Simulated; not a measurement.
A free-standing MXene monolayer of Y2CF2, relaxed with r2SCAN. In-plane lattice: a = 3.565 Å, b = 3.565 Å, γ = 120.0°; thickness between the outer nuclei 5.05 Å. C has 6 Y at 2.47 Å; Y has 3 F at 2.36 Å and 3 C at 2.47 Å; F has 3 Y at 2.36 Å.

```cif
data_structure
_symmetry_space_group_name_H-M 'P 1'
_symmetry_Int_Tables_number 1
_cell_length_a 3.5654
_cell_length_b 3.5654
_cell_length_c 33.2000
_cell_angle_alpha 90.000
_cell_angle_beta 90.000
_cell_angle_gamma 120.000
_cell_volume 365.51
loop_
_atom_site_label
_atom_site_type_symbol
_atom_site_fract_x
_atom_site_fract_y
_atom_site_fract_z
_atom_site_occupancy
C1 C 0.00000 0.00000 0.30120 1
Y1 Y 0.33333 0.66667 0.34250 1
Y2 Y 0.66667 0.33333 0.25991 1
F1 F 0.66667 0.33333 0.37729 1
F2 F 0.33333 0.66667 0.22512 1
```
Periodic in the plane only; c spans the vacuum.

4 runs of a PAW code on this cell differ in the functional (and in the settings that go with it). Levels are in eV from each run's valence top; v1 is the last filled band, c1 the first empty one.

Run A, mean stress -4.6 N/m (compression positive):
```tsv
point	v4	v3	v2	v1	c1	c2
Γ	-5.67	-1.51	0.00	0.00	2.73	2.91
M	-5.62	-1.59	-0.61	-0.17	1.05	4.17
K	-5.62	-1.24	-1.24	-0.62	2.85	3.88
```

Run B, mean stress -0.2 N/m (compression positive):
```tsv
point	v4	v3	v2	v1	c1	c2
Γ	-6.55	-1.59	0.00	0.00	3.66	3.81
M	-6.49	-1.72	-0.71	-0.20	1.97	5.33
K	-6.49	-1.32	-1.32	-0.71	3.90	4.99
```

Run C, mean stress +0.8 N/m (compression positive):
```tsv
point	v4	v3	v2	v1	c1	c2
Γ	-5.66	-1.49	0.00	0.00	2.72	2.89
M	-5.60	-1.59	-0.63	-0.18	1.13	4.30
K	-5.59	-1.24	-1.24	-0.63	2.97	3.95
```

Run D, mean stress -0.3 N/m (compression positive):
```tsv
point	v4	v3	v2	v1	c1	c2
Γ	-6.91	-1.73	0.00	0.00	4.08	4.24
M	-6.87	-1.91	-0.79	-0.23	2.62	6.09
K	-6.88	-1.47	-1.47	-0.79	4.66	5.75
```

**Question.** Match the runs to LDA, PBE, r2SCANh, PBE0.

**Answer.** A is LDA, B is r2SCANh, C is PBE, D is PBE0. In order of the gap: LDA 1.05, PBE 1.13, r2SCANh 1.97, PBE0 2.62 eV.

These are computed values for a spin-unpolarised cell that may be hypothetical; none is a measurement.

The stress of a hybrid is loosely converged in these runs.

The meshes of the hybrids are coarse, so their gaps aren't converged to the digits shown.

For some runs the program warns that the potential is rough where the density is thin, which bears on empty states near the vacuum.

Wall time of the runs with 5 atoms in the input: LDA single point, 4.2 s; PBE band structure, 5.3 s; PBE relaxation, 25 s; r2SCAN relaxation, 39 s; PBE0 single point, 1.9 min; r2SCANh single point, 6 min. They ran on 4 threads of Arm Neoverse V2. Launch command: `dft run input.yaml --threads 4 --pin off --max-ram 5529MiB --backend cpu --events-out ev --progress --plain --runs-dir out`. This isn't a like-for-like benchmark. The hosts were shared with other jobs. The program was a development build.
